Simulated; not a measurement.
**Al(111) / 1 layer Ti(0001) / Al(111): resistance against film thickness**

Aim: what a thin film of another metal adds to the resistance, first Al(111) / 1 layer Ti(0001) / Al(111).

Main program and level: unnamed code; plane-wave DFT, PBE, PAW files; ballistic transport by layer matching (Landauer), zero bias; PAW set soft_1.

Most raw output is cut from this account.

## Step 1: Set-up

The cell holds 9 atoms: 8 Al and 1 Ti. Cell: a = 2.862 Å, b = 2.862 Å, c = 21.185 Å, α = 90.0°, β = 90.0°, γ = 120.0°. It derives from Al and Ti. Regions: lead, 8 atoms (8 Al); films, 1 atom (1 Ti). The structure is stacked along c, and the current runs across the ab planes.

## Step 2: With 1 layer

The film is laid into the lead at the lead's in-plane lattice, and the cell closes on the lead's own image. The mesh across the current, 30×30, is finer than the density's, because channels open and close sharply across the zone. Energies from -1 to 1 eV in steps of 0.036 eV cover the slope of the Fermi function at 300 K, so the program can form a conductance.

The input, input.yaml:

```yaml
crystal:
  lattice:
    - [2.862347037, 0.0, 0.0]
    - [-1.4311735185, 2.4788652485, 0.0]
    - [0.0, 0.0, 21.1854679573]
  atoms:
    - { symbol: Al, position: [0.0, 0.0, 0.0551580115] }
    - { symbol: Al, position: [0.3333333333, 0.6666666667, 0.1654740344] }
    - { symbol: Al, position: [0.6666666667, 0.3333333333, 0.2757900573] }
    - { symbol: Al, position: [0.0, 0.0, 0.3861060803] }
    - { symbol: Ti, position: [0.3333333333, 0.6666666667, 0.5] }
    - { symbol: Al, position: [0.6666666667, 0.3333333333, 0.6138939197] }
    - { symbol: Al, position: [0.0, 0.0, 0.7242099427] }
    - { symbol: Al, position: [0.3333333333, 0.6666666667, 0.8345259656] }
    - { symbol: Al, position: [0.6666666667, 0.3333333333, 0.9448419885] }
kpoints:
  mp_grid: { grid: [15, 15, 2] }
hamiltonian:
  xc: pbe
  pseudopotentials: { kind: paw, paw: { folder: soft_1 } }
scf:
  occupations: { method: fermi_dirac, width: 0.1 }
output:
  transmission: { leads: [[0, 1]], kmesh: [30, 30], e_range: [-1.0, 1.0], de: 0.036 }
  write_potential: true
  write_density: true
  volumetric_format: npy
  elf: true
```

The run is started by

```sh
dft run input.yaml --threads 4 --pin off --max-ram 15360MiB --backend cpu --events-out ev --progress --plain --runs-dir out
```

Wall time 60 s (4 threads of Arm Neoverse V1, shared host); peak memory 0.52 GiB.

Numbers from this step:

- free energy: -6800.1928 eV
- energy at zero smearing: -6800.1178 eV
- Fermi energy: 8.427 eV
- cell area: 7.095 Å²
- step of the lead's potential: 8.5 meV
- ballistic conductance of the lead: 1.47e15 S/m²
- estimated errors of the lead's conductance: 0, 3.7, 0 % (band edges, k-mesh, distance from neutral)
- lead conductance per cell: 1.348 G₀
- conductance of the junction: 4.79e14 S/m²
- junction conductance per cell: 0.4391 G₀
- estimated errors of the junction's conductance: 0.1, 0, 8, 4.1, 0 % (energy step, band edges, k-mesh, leads' steps, distance from neutral)
- area resistance that the stack adds (contact term taken off, spin by spin): 1.406 fΩ m²

Per spin. Table of transmission, zone mean by energy, zero at the Fermi level:

```tsv
energy (eV)	transmission, zone mean
-1.000	0.702
-0.928	0.697
-0.856	0.677
-0.784	0.644
-0.712	0.618
-0.676	0.600
-0.604	0.593
-0.532	0.551
-0.460	0.514
-0.388	0.492
-0.316	0.462
-0.244	0.445
-0.172	0.435
-0.100	0.427
-0.028	0.443
0.008	0.439
0.080	0.431
0.152	0.448
0.224	0.485
0.296	0.496
0.368	0.538
0.440	0.495
0.512	0.511
0.584	0.529
0.620	0.547
0.656	0.541
0.692	0.538
0.764	0.523
0.836	0.545
0.908	0.564
0.980	0.604
```

Per spin. The open channels, zone mean, lead by energy, zero at the Fermi level:

```tsv
energy (eV)	open channels, zone mean, lead
-1.000	1.23
-0.928	1.25
-0.856	1.27
-0.784	1.27
-0.712	1.25
-0.676	1.28
-0.604	1.28
-0.532	1.27
-0.460	1.27
-0.388	1.25
-0.316	1.28
-0.244	1.30
-0.172	1.26
-0.100	1.30
-0.028	1.34
0.008	1.35
0.080	1.37
0.152	1.39
0.224	1.44
0.296	1.44
0.368	1.47
0.440	1.45
0.512	1.47
0.584	1.49
0.656	1.51
0.692	1.50
0.764	1.49
0.836	1.51
0.908	1.52
0.980	1.55
```

Transmission over k1 and k2. At 0.0080 eV from the Fermi level.

Ten even steps from '_' (0.000) to '@' (0.981), each cell a mean:
```
##%%##::----..::@@--..::::::%%**%%##**++====@@##%%++==++**##
##++::====--..::@@@@++::::--==--**==**++==++%%==::++##++++**
==::======::..%%@@@@%%%%%%..--====----====++%%..____::##++==
..::::::::..==**####**%%##**----::::::::..--%%--______..##++
**::..::**++++====++****++====++====**::..::@@##--..__..**%%
%%##%%%%@@%%++----::::::::::::----++%%%%%%%%@@%%##**######%%
..::**@@%%**%%==::......__......::--++%%##@@@@..::--++++++==
::::..==@@##@@==::..______________..--**%%%%@@::..::==++++++
**::--::%%%%**==::..________________..::==**##%%..----++****
##++====..++==--::..__________________..::--==**..--==::%%##
##%%..==--..**--::..____________________..::--==**..==++--%%
####%%--==--::++==--..____________________..::--====::====##
######==----..%%**++--..__________________..::==++%%++::--::
==++****--::..==@@##%%==::..______________..::==@@##@@::::::
..==++++==::::..@@@@**@@++::....________....::==%%++%%@@==..
**########******@@@@@@@@##==--::::::....::::::--++%%@@@@@@**
%%%%**::..::++%%@@--::--%%**====----==++====--==++##%%--::--
..####________==%%--..::::..::++==**##@@####**++++::..::::::
::==****______..%%==----::====--::--@@@@##%%@@@@..::--====::
**++++++##--..--%%++==++**::++====--::::##@@@@::..--====----
####**++++**####%%====++**##%%==**----::..++@@....------==%%
######**--::==@@@@::::==######%%%%++++--..::@@##::..--++%%##
```
Columns: k1 (b1) from -0.5 to 0.467; rows upwards: k2 (b2) from -0.5 to 0.467.

Open channels over k1 and k2. At 0.0080 eV from the Fermi level.

Values, 12 rows by 16 columns, each cell a mean:
```
1.91 1.61 1.95 1.63 1.00 1.32 1.79 1.81 1.79 1.89 2.00 2.00 1.60 1.76 2.00 2.00
1.48 1.99 1.87 1.12 1.00 1.00 1.01 1.41 1.79 1.89 1.65 1.92 1.07 0.21 1.31 2.00
1.40 1.24 1.00 1.00 1.00 1.00 1.00 1.00 1.00 1.00 1.35 1.40 1.36 0.93 0.88 1.79
1.40 1.03 1.00 1.00 1.00 1.00 1.00 1.00 1.00 1.00 1.00 1.00 1.20 1.79 2.00 2.00
1.69 1.67 1.03 1.00 1.00 1.00 1.00 1.00 1.00 1.00 1.00 1.00 1.08 1.75 1.73 2.00
1.91 1.77 1.56 1.00 1.00 1.00 1.00 1.00 1.00 1.00 1.00 1.00 1.00 1.45 1.87 1.81
2.00 1.84 1.95 1.20 1.00 1.00 1.00 1.00 1.00 1.00 1.00 1.00 1.00 1.05 1.65 1.79
1.57 2.00 1.65 1.55 1.00 1.00 1.00 1.00 1.00 1.00 1.00 1.00 1.00 1.00 1.04 1.81
1.59 1.91 1.80 1.69 1.00 1.00 1.00 1.00 1.00 1.00 1.00 1.00 1.00 1.00 1.00 1.00
1.59 1.43 0.25 0.63 1.69 1.59 1.56 1.40 1.00 1.00 1.00 1.00 1.00 1.05 1.43 1.80
1.79 2.00 1.39 0.69 1.79 1.95 1.81 1.81 1.89 1.47 1.13 1.00 1.04 1.73 1.99 1.69
2.00 2.00 1.65 1.71 1.57 1.73 1.84 2.00 1.89 1.79 1.59 1.29 1.20 1.73 1.61 1.91
```
Columns: k1 (b1) from -0.5 to 0.467; rows upwards: k2 (b2) from -0.5 to 0.467.

Valence density in the ca plane at fractional y = 0.667, with atoms of Al and Ti within 0.2 Å of it. It is the smooth field of the valence electrons, not physical close to the nuclei.

Values in units of 1e0 e/Å³, 5 rows by 16 columns, each cell a mean:
```
0.2 0.2 0.2 0.2 0.2 0.2 0.2 0.2 0.2 0.2 0.2 0.2 0.2 0.2 0.2 0.2
0.2 0.2 0.2 0.2 0.2 0.2 0.2 0.2 0.2 0.5 0.2 0.2 0.2 0.2 0.2 0.2
0.2 0.2 0.1 0.2 0.2 0.1 0.2 0.2 0.6 5.8 0.6 0.2 0.2 0.1 0.2 0.2
0.2 0.2 0.1 0.2 0.2 0.1 0.2 0.2 0.8 8.2 0.8 0.2 0.2 0.1 0.2 0.2
0.2 0.2 0.2 0.2 0.2 0.2 0.2 0.2 0.3 1.4 0.3 0.2 0.2 0.2 0.2 0.2
```
Columns run along c (16.0 Å, from fractional 0.07 to 0.82 of the cell), rows up along a (2.9 Å). Atoms in or near the plane, at fractional coordinates: Al at (0.17, 0.33), Ti at (0.50, 0.33).

Electrostatic potential energy in the ca plane at fractional y = 0.667, with atoms of Al and Ti within 0.2 Å of it. With pseudopotentials it is smooth inside the atoms' cores, unlike the true potential.

Ten even steps from '0' (-28 eV) to '9' (10 eV), each cell a mean:
```
57899988999755789865689998899987567997657899
57899989999755789865689998899987567987557899
78998766899877899877789975578998778998778998
89986565689988999998999730026999889999889986
99985798579999999999999500004899999999999985
99985798579999999999999500004899999999999985
89986575589988999998999720016999999999989986
78998656899877899877899874468998778998778998
```
Columns run along c (16.0 Å, from fractional 0.07 to 0.82 of the cell; values clipped at the 3rd and 97th percentile), rows up along a (2.9 Å). Atoms in or near the plane, at fractional coordinates: Al at (0.17, 0.33), Ti at (0.50, 0.33).

ELF in the ca plane at fractional y = 0.667, with atoms of Al and Ti within 0.2 Å of it. It is the smooth field of the valence electrons, not physical close to the nuclei.

Ten even steps from '0' (0.08) to '9' (0.74), each cell a mean:
```
66656787656667888765687522124677567888766656
66656787656667888765687532224687567888766656
77767777766777766777875102311478777667777767
87777312677887544578873048850268876445688777
77785030488876422468862289893157875323578885
77785040388876322468861299893157874223578885
87776201587887533578872058961268875434688886
87767766767787766677875103310478877666788767
```
Columns run along c (16.0 Å, from fractional 0.07 to 0.82 of the cell), rows up along a (2.9 Å). Atoms in or near the plane, at fractional coordinates: Al at (0.17, 0.33), Ti at (0.50, 0.33).

The lead's potential steps by 8.5 meV from period to period, small in itself. The program estimates the junction's conductance to 8 % from the k-mesh, 0 % from the leads' distance from neutral and 4.1 % from their steps.

By hand: 1/G − 1/G_lead = 1/0.4795 − 1/1.472 = 1.41 fΩ m² with G in 10¹⁵ S/m².

## Step 3: With 2 layers, k-mesh 15×15×1, film layers 2

The stack now holds 2 film layers; the k-mesh follows the cell, and the energies span -0.27 to 0.27 eV.

System of this step: Al(111) / 2 layers Ti(0001) / Al(111). The cell holds 12 atoms: 10 Al and 2 Ti. Cell: a = 2.862 Å, b = 2.862 Å, c = 28.348 Å, α = 90.0°, β = 90.0°, γ = 120.0°. It derives from Al and Ti. Regions: lead, 10 atoms (10 Al); films, 2 atoms (2 Ti). The structure is stacked along c, and the current runs across the ab planes.

The input, input.yaml:

```yaml
crystal:
  lattice:
    - [2.862347037, 0.0, 0.0]
    - [-1.4311735185, 2.4788652485, 0.0]
    - [0.0, 0.0, 28.3483564996]
  atoms:
    - { symbol: Al, position: [0.0, 0.0, 0.041221024] }
    - { symbol: Al, position: [0.3333333333, 0.6666666667, 0.1236630721] }
    - { symbol: Al, position: [0.6666666667, 0.3333333333, 0.2061051202] }
    - { symbol: Al, position: [0.0, 0.0, 0.2885471682] }
    - { symbol: Ti, position: [0.3333333333, 0.6666666667, 0.3736630721] }
    - { symbol: Ti, position: [0.6666666667, 0.3333333333, 0.4614528318] }
    - { symbol: Al, position: [0.0, 0.0, 0.5465687356] }
    - { symbol: Al, position: [0.3333333333, 0.6666666667, 0.6290107837] }
    - { symbol: Al, position: [0.6666666667, 0.3333333333, 0.7114528318] }
    - { symbol: Al, position: [0.0, 0.0, 0.7938948798] }
    - { symbol: Al, position: [0.3333333333, 0.6666666667, 0.8763369279] }
    - { symbol: Al, position: [0.6666666667, 0.3333333333, 0.958778976] }
kpoints:
  mp_grid: { grid: [15, 15, 1] }
hamiltonian:
  xc: pbe
  pseudopotentials: { kind: paw, paw: { folder: soft_1 } }
scf:
  occupations: { method: fermi_dirac, width: 0.1 }
output:
  transmission:
    leads: [[0, 1]]
    kmesh: [30, 30]
    e_range: [-0.27, 0.27]
    de: 0.036
  write_potential: true
  write_density: true
  volumetric_format: npy
```

Run time: 36 s. Hardware: 4 threads; peak memory 0.6 GiB.

Numbers from this step:

| Quantity | Value |
| --- | --- |
| free energy | -10374.7889 eV |
| energy at zero smearing | -10374.6536 eV |
| Fermi energy | 8.761 eV |
| step of the lead's potential | 2.3 meV |
| ballistic conductance of the lead | 1.48e15 S/m² |
| estimated errors of the lead's conductance | 0, 3.8, 0.5 % (band edges, k-mesh, distance from neutral) |
| lead conductance per cell | 1.354 G₀ |
| conductance of the junction | 5.59e14 S/m² |
| junction conductance per cell | 0.5119 G₀ |
| estimated errors of the junction's conductance | 0.1, 0, 6.5, 2, 1.3 % (energy step, band edges, k-mesh, leads' steps, distance from neutral) |
| area resistance that the stack adds (contact term taken off, spin by spin) | 1.113 fΩ m² |

Per spin. Transmission, zone mean against energy, zero at the Fermi level:

```tsv
energy (eV)	transmission, zone mean
-0.270	0.427
-0.234	0.430
-0.198	0.447
-0.162	0.457
-0.126	0.448
-0.090	0.451
-0.054	0.488
-0.018	0.525
0.018	0.551
0.054	0.484
0.090	0.454
0.126	0.422
0.162	0.405
0.198	0.394
0.234	0.412
0.270	0.437
```

The conductance of the junction is 5.6e14 S/m², 17 % over the 4.8e14 S/m² of the last finished run.

## Step 4: With 3 layers, k-mesh 15×15×1, film layers 3

The stack now holds 3 film layers; the k-mesh follows the cell, and the energies span -0.27 to 0.27 eV.

System of this step: Al(111) / 3 layers Ti(0001) / Al(111). The cell holds 11 atoms: 8 Al and 3 Ti. Cell: a = 2.862 Å, b = 2.862 Å, c = 26.163 Å, α = 90.0°, β = 90.0°, γ = 120.0°. It derives from Al and Ti. Regions: lead, 8 atoms (8 Al); films, 3 atoms (3 Ti). The structure is stacked along c, and the current runs across the ab planes.

input.yaml, the sections that differ from step 3:

```yaml
crystal:
  lattice:
    - [2.862347037, 0.0, 0.0]
    - [-1.4311735185, 2.4788652485, 0.0]
    - [0.0, 0.0, 26.1628587651]
  atoms:
    - { symbol: Al, position: [0.0, 0.0, 0.044664396] }
    - { symbol: Al, position: [0.3333333333, 0.6666666667, 0.133993188] }
    - { symbol: Al, position: [0.6666666667, 0.3333333333, 0.22332198] }
    - { symbol: Al, position: [0.0, 0.0, 0.3126507721] }
    - { symbol: Ti, position: [0.3333333333, 0.6666666667, 0.4048767787] }
    - { symbol: Ti, position: [0.6666666667, 0.3333333333, 0.5] }
    - { symbol: Ti, position: [0.3333333333, 0.6666666667, 0.5951232213] }
    - { symbol: Al, position: [0.6666666667, 0.3333333333, 0.6873492279] }
    - { symbol: Al, position: [0.0, 0.0, 0.77667802] }
    - { symbol: Al, position: [0.3333333333, 0.6666666667, 0.866006812] }
    - { symbol: Al, position: [0.6666666667, 0.3333333333, 0.955335604] }
# kpoints, hamiltonian, scf, output: as in step 3
```

The job ended after 38 s (4 threads; peak memory 0.53 GiB; 2.4 min of CPU time).

This step gave:

```yaml
free_energy: -11799.4615 eV
energy_at_zero_smearing: -11799.3388 eV
fermi_energy: 9.277 eV
step_of_the_lead_s_potential: 4.9 meV
ballistic_conductance_of_the_lead: 1.47e15 S/m²
estimated_errors_of_the_lead_s_conductance: 0, 3.6, 0.1 % (band edges, k-mesh, distance from neutral)
lead_conductance_per_cell: 1.347 G₀
conductance_of_the_junction: 3.57e14 S/m²
junction_conductance_per_cell: 0.3266 G₀
estimated_errors_of_the_junction_s_conductance: 0.4, 0, 12.2, 5.2, 1.1 % (energy step, band edges, k-mesh, leads' steps, distance from neutral)
area_resistance_that_the_stack_adds_contact_term_taken_off_spin_by_spin: 2.124 fΩ m²
```

Per spin. The transmission, zone mean by energy, zero at the Fermi level:

```tsv
energy (eV)	transmission, zone mean
-0.270	0.396
-0.234	0.359
-0.198	0.343
-0.162	0.321
-0.126	0.310
-0.090	0.291
-0.054	0.295
-0.018	0.314
0.018	0.341
0.054	0.352
0.090	0.368
0.126	0.424
0.162	0.448
0.198	0.499
0.234	0.447
0.270	0.416
```

The conductance of the junction is 3.6e14 S/m², 36 % under the 5.6e14 S/m² of the last finished run.

## Step 5: With 4 layers, k-mesh 15×15×1, film layers 4

The stack now holds 4 film layers; the k-mesh follows the cell, and the energies span -0.27 to 0.27 eV.

System of this step: Al(111) / 4 layers Ti(0001) / Al(111). The cell holds 14 atoms: 10 Al and 4 Ti. Cell: a = 2.862 Å, b = 2.862 Å, c = 33.326 Å, α = 90.0°, β = 90.0°, γ = 120.0°. It derives from Al and Ti. Regions: lead, 10 atoms (10 Al); films, 4 atoms (4 Ti). The structure is stacked along c, and the current runs across the ab planes.

input.yaml, the sections that differ from step 4:

```yaml
crystal:
  lattice:
    - [2.862347037, 0.0, 0.0]
    - [-1.4311735185, 2.4788652485, 0.0]
    - [0.0, 0.0, 33.3257473074]
  atoms:
    - { symbol: Al, position: [0.0, 0.0, 0.0350644285] }
    - { symbol: Al, position: [0.3333333333, 0.6666666667, 0.1051932856] }
    - { symbol: Al, position: [0.6666666667, 0.3333333333, 0.1753221426] }
    - { symbol: Al, position: [0.0, 0.0, 0.2454509997] }
    - { symbol: Ti, position: [0.3333333333, 0.6666666667, 0.3178543569] }
    - { symbol: Ti, position: [0.6666666667, 0.3333333333, 0.3925322143] }
    - { symbol: Ti, position: [0.3333333333, 0.6666666667, 0.4672100716] }
    - { symbol: Ti, position: [0.6666666667, 0.3333333333, 0.541887929] }
    - { symbol: Al, position: [0.0, 0.0, 0.6142912862] }
    - { symbol: Al, position: [0.3333333333, 0.6666666667, 0.6844201433] }
    - { symbol: Al, position: [0.6666666667, 0.3333333333, 0.7545490003] }
    - { symbol: Al, position: [0.0, 0.0, 0.8246778574] }
    - { symbol: Al, position: [0.3333333333, 0.6666666667, 0.8948067144] }
    - { symbol: Al, position: [0.6666666667, 0.3333333333, 0.9649355715] }
# kpoints, hamiltonian, scf, output: as in step 4
```

It took 49 s on 4 threads; peak memory 0.77 GiB; 3 min of CPU time.

This step gave:

- free energy: -15374.1215 eV
- energy at zero smearing: -15373.9616 eV
- Fermi energy: 9.380 eV
- step of the lead's potential: 4 meV
- ballistic conductance of the lead: 1.48e15 S/m²
- estimated errors of the lead's conductance: 0, 3.8, 0.4 % (band edges, k-mesh, distance from neutral)
- lead conductance per cell: 1.353 G₀
- conductance of the junction: 3.48e14 S/m²
- junction conductance per cell: 0.3190 G₀
- estimated errors of the junction's conductance: 0.5, 0, 8.9, 5, 2.2 % (energy step, band edges, k-mesh, leads' steps, distance from neutral)
- area resistance that the stack adds (contact term taken off, spin by spin): 2.194 fΩ m²

Per spin. Table of transmission, zone mean by energy, zero at the Fermi level:

```tsv
energy (eV)	transmission, zone mean
-0.270	0.340
-0.234	0.326
-0.198	0.338
-0.162	0.345
-0.126	0.357
-0.090	0.363
-0.054	0.329
-0.018	0.331
0.018	0.300
0.054	0.295
0.090	0.311
0.126	0.327
0.162	0.338
0.198	0.384
0.234	0.420
0.270	0.433
```

The conductance of the junction is 3.5e14 S/m², 2.3 % under the 3.6e14 S/m² of the last finished run, within the error estimates, leads' steps apart, of 12 and 8.9 %.

## Step 6: With 5 layers, k-mesh 15×15×1, film layers 5

The stack now holds 5 film layers; the k-mesh follows the cell, and the energies span -0.27 to 0.27 eV.

System of this step: Al(111) / 5 layers Ti(0001) / Al(111). The cell holds 13 atoms: 8 Al and 5 Ti. Cell: a = 2.862 Å, b = 2.862 Å, c = 31.140 Å, α = 90.0°, β = 90.0°, γ = 120.0°. It derives from Al and Ti. Regions: lead, 8 atoms (8 Al); films, 5 atoms (5 Ti). The structure is stacked along c, and the current runs across the ab planes.

input.yaml, the sections that differ from step 5:

```yaml
crystal:
  lattice:
    - [2.862347037, 0.0, 0.0]
    - [-1.4311735185, 2.4788652485, 0.0]
    - [0.0, 0.0, 31.140249573]
  atoms:
    - { symbol: Al, position: [0.0, 0.0, 0.0375253346] }
    - { symbol: Al, position: [0.3333333333, 0.6666666667, 0.1125760038] }
    - { symbol: Al, position: [0.6666666667, 0.3333333333, 0.187626673] }
    - { symbol: Al, position: [0.0, 0.0, 0.2626773422] }
    - { symbol: Ti, position: [0.3333333333, 0.6666666667, 0.3401621414] }
    - { symbol: Ti, position: [0.6666666667, 0.3333333333, 0.4200810707] }
    - { symbol: Ti, position: [0.3333333333, 0.6666666667, 0.5] }
    - { symbol: Ti, position: [0.6666666667, 0.3333333333, 0.5799189293] }
    - { symbol: Ti, position: [0.3333333333, 0.6666666667, 0.6598378586] }
    - { symbol: Al, position: [0.6666666667, 0.3333333333, 0.7373226578] }
    - { symbol: Al, position: [0.0, 0.0, 0.812373327] }
    - { symbol: Al, position: [0.3333333333, 0.6666666667, 0.8874239962] }
    - { symbol: Al, position: [0.6666666667, 0.3333333333, 0.9624746654] }
# kpoints, hamiltonian, scf, output: as in step 5
```

It took 53 s on 4 threads; peak memory 0.72 GiB; 3.2 min of CPU time.

This step gave:

```yaml
free_energy: -16798.7443 eV
energy_at_zero_smearing: -16798.5690 eV
fermi_energy: 9.877 eV
step_of_the_lead_s_potential: 8.6 meV
ballistic_conductance_of_the_lead: 1.47e15 S/m²
estimated_errors_of_the_lead_s_conductance: 0, 3.7, 0 % (band edges, k-mesh, distance from neutral)
lead_conductance_per_cell: 1.348 G₀
conductance_of_the_junction: 2.89e14 S/m²
junction_conductance_per_cell: 0.2648 G₀
estimated_errors_of_the_junction_s_conductance: 0.8, 0, 10, 16.2, 0.3 % (energy step, band edges, k-mesh, leads' steps, distance from neutral)
area_resistance_that_the_stack_adds_contact_term_taken_off_spin_by_spin: 2.779 fΩ m²
```

Per spin. Transmission, zone mean against energy, zero at the Fermi level:

```tsv
energy (eV)	transmission, zone mean
-0.270	0.242
-0.234	0.216
-0.198	0.177
-0.162	0.173
-0.126	0.179
-0.090	0.190
-0.054	0.211
-0.018	0.224
0.018	0.286
0.054	0.374
0.090	0.321
0.126	0.297
0.162	0.293
0.198	0.316
0.234	0.303
0.270	0.349
```

The conductance of the junction is 2.9e14 S/m², 17 % under the 3.5e14 S/m² of the last finished run, no more than the error estimates, leads' steps apart, of 8.9 and 10 % together.

[end of part 1 of 2]

[Logs are printed without paths, hosts, clocks, repeated set-up lines and the standing remarks that a program may print on its own settings, such as how far it seeks lower states.]

[Hosts, paths, dates, database ids (printed as entryN), source tags and the programs' standing remarks are cut or masked in the printed files.]
